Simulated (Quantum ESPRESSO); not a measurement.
PtS in Quantum ESPRESSO: the effect of functional

PtS:

```
Pt S
1.0
     3.52876    0.00000    0.00000
    -1.76438    3.05600    0.00000
     0.00000    0.00000    3.44390
Pt S
1 1
Cartesian
  0.0000 0.0000 0.0000
  1.7644 1.0187 1.7219
```

The cell comes from a database or a generator and needn't be the stable form of this composition.

Alike in all runs:

- Program: Quantum ESPRESSO 7.5
- Task: single point
- Potentials or basis: PseudoDojo 0.4.1 SR LDA standard
- Cutoff: 1034 eV
- Density cutoff: 4136 eV
- k mesh: 6 × 6 × 6
- Occupations: gaussian, width 0.05 eV
- Spin: collinear spin, ferromagnetic start
- Starting moments: [2.0, 0.0] μB
- Hubbard terms: Pt d U = 6 eV

| functional | pressure (GPa) |
| --- | --- |
| LDA | -18.9 |
| PBEsol | -16.8 |
| revPBE | -9.5 |
| RPBE | ? |
| PW91 | -11.1 |

Task: What does the run with functional RPBE give?

Result: Pressure -8.8 GPa.

Caveats: the potentials were made for another functional, which shifts forces and pressure (some runs).

Runs at the PBE level aren't shown here.

Wall time of the runs with 2 atoms in the input: LDA+U single point, 21 s; revPBE+U single point, 24 s; RPBE+U single point, 24 s; PW91+U single point, 27 s; PBEsol+U single point, 28 s. They ran on 2 MPI ranks of Arm Neoverse V2. Each time covers all that its run computed. The hosts were shared with other jobs.
